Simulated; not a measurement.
## LaCoO₃ in the perovskite structure

Computed with an electronic-structure code (plane waves, PAW, 420 eV cutoff): PBE with spin–orbit coupling, two-component spinors, 8×8×8 k-mesh, Gaussian smearing of 0.05 eV; PAW files: the program's generated set soft_2.

```yaml
crystal:
  lattice:
    - [3.83735, 0.00000, 0.00000]
    - [0.00000, 3.83735, 0.00000]
    - [0.00000, 0.00000, 3.83735]
  atoms:
    - { symbol: La, position: [0.00000, 0.00000, 0.00000] }
    - { symbol: Co, position: [0.50000, 0.50000, 0.50000] }
    - { symbol: O, position: [0.00000, 0.50000, 0.50000] }
    - { symbol: O, position: [0.50000, 0.50000, 0.00000] }
    - { symbol: O, position: [0.50000, 0.00000, 0.50000] }
```

The start was a prototype's sites filled with these elements; the Crystallography Open Database holds the compound in this structure. The ideal cubic cell shuts out tilts of the octahedra, which such structures often take.

Starting moments: Co 4.0 μB on each such atom, all parallel. Spin axis [111] (Cartesian).

The run ends ferromagnetic, with site spin moments Co 1.44; O 0.18 μB.

The pressure at this geometry is 0.0 GPa.

Task: Which orbitals carry the states at the Fermi level, and how many states are there?

Result: Within 0.1 eV of it: Co 3d 74 %, O 2p 21 % (shares among the projected shells). The density of states at the Fermi level is about 4.6 states/eV per cell, averaged over 0.3 eV.

Density of states (tetrahedra, averaged over 0.3 eV; states/eV per cell of 5 atoms; energy in eV from the Fermi level):

| E (eV) | DOS |
| --- | --- |
| -6.70 | 2.0 |
| -6.40 | 1.5 |
| -6.10 | 2.5 |
| -5.80 | 3.2 |
| -5.50 | 5.0 |
| -5.20 | 7.4 |
| -4.90 | 4.1 |
| -4.60 | 4.0 |
| -4.30 | 2.8 |
| -4.00 | 2.2 |
| -3.70 | 2.3 |
| -3.40 | 1.6 |
| -3.10 | 3.9 |
| -2.80 | 6.0 |
| -2.50 | 4.4 |
| -2.20 | 3.3 |
| -1.90 | 3.0 |
| -1.60 | 2.1 |
| -1.30 | 3.6 |
| -1.00 | 5.0 |
| -0.70 | 2.1 |
| -0.40 | 2.6 |
| -0.10 | 4.9 |
| 0.20 | 2.0 |
| 0.50 | 1.2 |
| 0.80 | 1.4 |
| 1.10 | 1.3 |
| 1.40 | 1.1 |
| 1.70 | 1.0 |
| 2.00 | 1.2 |
| 2.30 | 1.4 |
| 2.60 | 5.6 |

Site moments are of spin, integrated over Gaussian weights of 0.5 Å, which gives about a tenth less on f atoms than spheres do. Compounds of this kind are often insulators, Mott or charge-transfer ones with an open 3d shell, so the metal found may come from the functional, which lacks a U or exact exchange, or from the structure.

Time and hardware: of two timed runs behind this (inputs of 5 atoms), the shorter needed 14 s of wall time and the longer 35 s, on 4 threads of Arm Neoverse V2. Among them: PBE single point with spin-orbit coupling, 35 s. Launch command: `dft run input.yaml --threads 4 --pin off --max-ram 8192MiB --backend cpu --events-out ev --progress --plain --runs-dir out`. The hosts were shared with other jobs. The program was a development build.
